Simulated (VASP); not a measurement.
# RuS₂, ion-clamped dielectric tensor: which settings are enough?

RuS₂, Pa-3 (no. 205), 12 atoms in the cell. PBEsol, ion-clamped dielectric tensor and Born charges; PAW potentials Ru_pv, S (PBE set). VASP 6.6.1.

Wanted: ion-clamped dielectric constant, mean within 1 %; Born charges within 0.02 e.

Geometry: relaxed with this functional.

POSCAR:
```
RuS2
1.0
    5.5796989993      0.0000000000      0.0000000000
    0.0000000000      5.5796989993      0.0000000000
    0.0000000000      0.0000000000      5.5796989993
Ru S
4 8
Direct
    0.0000000000      0.5000000000      0.5000000000
    0.5000000000      0.5000000000      0.0000000000
    0.5000000000      0.0000000000      0.5000000000
    0.0000000000      0.0000000000      0.0000000000
    0.3864316273      0.1135683727      0.8864316273
    0.1135683727      0.8864316273      0.3864316273
    0.8864316273      0.3864316273      0.1135683727
    0.6135683727      0.6135683727      0.6135683727
    0.6135683727      0.8864316273      0.1135683727
    0.8864316273      0.1135683727      0.6135683727
    0.1135683727      0.6135683727      0.8864316273
    0.3864316273      0.3864316273      0.3864316273
```

The series start from k mesh: 4x4x4; Plane-wave cutoff (eV): 340; SCF threshold (eV): 1e-8; Method: perturbation theory (LEPSILON). Each series keeps the choices made before it, and each single choice may use up half of a tolerance.

## k mesh

| k mesh | Ion-clamped dielectric constant, mean | Born charges, largest deviation (e) | Time (s) |
|---|---|---|---|
| 2x2x2 | 20.22 | 0.753 | 103 |
| 4x4x4 | 16.6 | 0.012 | 234 |
| 6x6x6 (reference) | 16.52 | 0.000 | 476 |

Chosen: 6x6x6; the next looser run is off by more than half of the tolerance, so convergence isn't shown beyond this value.

## Plane-wave cutoff (eV)

| Plane-wave cutoff (eV) | Ion-clamped dielectric constant, mean | Born charges, largest deviation (e) |
|---|---|---|
| 210 | 16.52 | 0.029 |
| 260 | 16.48 | 0.003 |
| 300 | 16.52 | 0.002 |
| 340 | 16.52 | 0.001 |
| 420 (reference) | 16.53 | 0.000 |

Chosen: 260, the loosest value from which every tighter one stays within half of the tolerance.

## SCF threshold (eV)

| SCF threshold (eV) | Ion-clamped dielectric constant, mean | Born charges, largest deviation (e) |
|---|---|---|
| 0.0001 | 16.48 | 0.001 |
| 1e-5 | 16.48 | 0.000 |
| 1e-6 | 16.48 | 0.000 |
| 1e-7 | 16.48 | 0.000 |
| 1e-8 (reference) | 16.48 | 0.000 |

Chosen: 0.0001.

## Method

| Method | Ion-clamped dielectric constant, mean | Born charges, largest deviation (e) | SCF iterations | Time (s) |
|---|---|---|---|---|
| perturbation theory (LEPSILON) | 16.48 | 0.000 | 100 | 166 |
| LEPSILON with LPEAD | 16.49 | 0.007 | 65 | 144 |
| LEPSILON with LPEAD, IPEAD 2 | 16.34 | 0.014 | 65 | 142 |

Chosen: perturbation theory (LEPSILON); no other choice that stays within half of the tolerance saves 30 % of the time.

## All choices together

| Input | Ion-clamped dielectric constant, mean | Born charges, largest deviation (e) |
|---|---|---|
| program defaults, k mesh 4x4x4 (naive) | 17.23 | 0.093 |
| chosen settings | 16.48 | 0.003 |
| reference settings throughout | 16.53 | 0.000 |

The chosen settings stay within the tolerance of the reference run, but the reference itself isn't shown to be converged in: k mesh.

## The input

INCAR:
```
PREC = Accurate ; ENCUT = 260
EDIFF = 1E-4 ; ISMEAR = 0
SIGMA = 0.02 ; LREAL = F
LASPH = T ; ALGO = Normal
NELM = 120 ; LWAVE = F
LCHARG = F ; GGA = PS
LEPSILON = T ; KPAR = 4
```

KPOINTS:
```
Automatic mesh
0
Gamma
  6 6 6
  0 0 0
```

Commands:
```
cat potpaw_PBE.64/Ru_pv/POTCAR potpaw_PBE.64/S/POTCAR > POTCAR
mpirun -np 4 vasp_std > vasp.out
```

Limits: differences of forces, stresses or dipoles magnify SCF noise, so a threshold of 1e-7 eV is safer than a looser one that happens to pass; the cell was relaxed beforehand at a higher cutoff and on a dense mesh; whether these settings would do for relaxing it wasn't tried.

The chosen input took VASP 6.6.1 166 s on 4 cores (AMD EPYC 9R45 (Zen 5)), a shared host.
